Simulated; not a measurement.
Computed with DFT PBE, scalar-relativistic, plane waves, PAW. Settings: cutoff 420 eV, Γ-centred meshes spaced at most about 0.3 Å⁻¹, and about 0.25 Å⁻¹ or finer for metals (2π included), Gaussian smearing. No spin polarisation.

Formation energies are uncorrected and refer to the elements' standard structures at the same level (Cl₂ as a molecule). The references include crystalline Br.

All energies are static (0 K, no zero-point motion). Only the structures computed here compete, so a lower one can exist. Weakly bound directions are ill-defined at this level, which has no dispersion term. These runs have no spin–orbit coupling, which can matter for W. Kohn–Sham gaps at this level usually fall short of measured ones. The reference form of Br is held partly by dispersion forces, which this level lacks.

A search for WBr₄Cl₂ gave 5 distinct relaxed structures. Coordination counts Br or Cl atoms around W (for each partner element, those within 1.25 times its shortest distance or 1.15 times the sum of covalent radii, where it is the nearest in units of that sum or under 1.3). Cells relaxed within their symmetry can be saddle points.

Q: What is the best candidate for WBr₄Cl₂?

A: The one with space group P1 (No. 1), reached from: FeRh2Se4 type (P1). It has a = 6.955 Å, b = 6.967 Å, c = 7.320 Å, α = 93.7°, β = 116.0°, γ = 117.6°, 38.0 Å³/atom, a gap of 1.27 eV on the mesh. Around W lie 2 Cl at 2.31 Å and 4 Br at 2.47 Å; Br on its first site has 1 W at 2.47 Å; around Br on its second site lies 1 W at 2.47 Å; Cl on its first site is surrounded by 1 W at 2.31 Å; 3 more sites not described. Its energy over the elements is −0.629 eV/atom. Whether it is stable depends on the other phases of the system, which aren't compared here. An observed structure of this formula, if there is one, may be missing.

```cif
data_structure
_symmetry_space_group_name_H-M 'P 1'
_symmetry_Int_Tables_number 1
_cell_length_a 6.9553
_cell_length_b 6.9675
_cell_length_c 7.3201
_cell_angle_alpha 93.726
_cell_angle_beta 116.008
_cell_angle_gamma 117.649
_cell_volume 265.86
loop_
_atom_site_label
_atom_site_type_symbol
_atom_site_fract_x
_atom_site_fract_y
_atom_site_fract_z
_atom_site_occupancy
W1 W 0.42493 0.14001 0.97745 1
Br1 Br 0.85392 0.21003 0.20403 1
Br2 Br 0.27664 0.91459 0.18818 1
Br3 Br 0.55603 0.49445 0.22551 1
Br4 Br 0.56719 0.36143 0.76221 1
Cl1 Cl 0.29956 0.80808 0.74339 1
Cl2 Cl 0.02173 0.07140 0.76422 1
```

Q: How much higher is the Cmmm structure with 38.3 Å³/atom and coordination W 6 (reached from: Li2MnBr4 type (Cmmm))?

A: 0.48 eV/atom. It has no gap on its mesh.

Q: How much higher is the I-42m structure with 47.6 Å³/atom and coordination W 4 (reached from: Cu2HgI4 type (I-42m))?

A: 0.39 eV/atom. Its gap on the mesh is 0.45 eV.
